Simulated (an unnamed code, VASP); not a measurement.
# Two plane-wave programs on CsH

File POSCAR:

```
CsH
1.0
   -0.1017095823      3.4951746506      3.4951746506
    3.4951746506     -0.1017095823      3.4951746506
    3.3934650683      3.3934650683      0.0000000000
Cs H
1 1
Direct
   -0.0060244774     -0.0060244774      0.0060244774
    0.2560244774      0.2560244774      0.2439755226
```

Contents of INCAR.step1:

```
PREC = Accurate
ENCUT = 520
EDIFF = 1E-5
ISMEAR = 0
SIGMA = 0.01
LREAL = False
LASPH = True
NELM = 100
ALGO = Normal
ISIF = 2
LWAVE = True
NBANDS = 12
GGA = PE
```

Contents of INCAR.step2:

```
PREC = Accurate
ENCUT = 520
EDIFF = 1E-7
ISMEAR = 0
SIGMA = 0.01
LREAL = False
LASPH = True
NELM = 100
ALGO = Normal
ISIF = 2
LWAVE = False
LCHARG = True
GGA = PE
LHFCALC = True
HFSCREEN = 0.2079
PRECFOCK = Normal
LELF = True
LVHAR = True
NBANDS = 12
ISTART = 1
```

The input KPOINTS:

```
Automatic mesh
0
Gamma
  4 4 4
```

Input for the unnamed code:

```yaml
crystal:
  lattice:
    - [-0.1017095823, 3.4951746506, 3.4951746506]
    - [3.4951746506, -0.1017095823, 3.4951746506]
    - [3.3934650683, 3.3934650683, 0.0]
  atoms:
    - { symbol: Cs, position: [-0.0060244774, -0.0060244774, 0.0060244774] }
    - { symbol: H, position: [0.2560244774, 0.2560244774, 0.2439755226] }
kpoints:
  mp_grid: { grid: [4, 4, 4] }
  band_path:
    path:
      - [0.0, 0.0, 0.0]
      - [-0.5, -0.5, 0.0]
      - [-0.375, -0.375, 0.25]
      - [-0.375, 0.0, 0.375]
      - [0.0, 0.0, 0.5]
      - [-0.5, -0.25, 0.25]
    npoints: 1
hamiltonian:
  xc: hse06
scf:
  occupations: { method: fixed }
  n_extra_bands: 4
output:
  forces: true
  stress: true
  eigenvalues: true
```

Change from the starting cell: shear_xy strain -5.8%.

Alike in both runs: task single point; functional HSE06; k mesh 4 × 4 × 4; no spin polarisation.

```csv
,VASP,unnamed code
version,VASP 6.6.1,unnamed code
potentials or method,"VASP PAW PBE potentials, release 64 (Cs_sv, H)","plane waves, PAW"
plane-wave cutoff (eV),520,420
occupations,"gaussian, width 0.01 eV",fixed
valence electrons in the cell,10,10
```

```csv
,VASP,unnamed code,unnamed code less VASP
gap on the k mesh at the Fermi level (eV),3.78,3.78,+0.001
pressure (GPa),0.0,0.0,+0.01
largest component of the traceless stress (GPa),0.17,0.17,-0.001
rms of the force components (eV/Å),0.004,0.004,0.0000
```

Atom by atom the forces differ by 0.000 eV/Å (rms over components). The unnamed code warned: «stress_exchange_threshold_loose».

Caveats: the PAW data sets were made with another functional, which shifts forces and pressure a little (VASP); spin-orbit coupling is left out, which moves the levels of the heavy elements. A k mesh can miss the band edges.
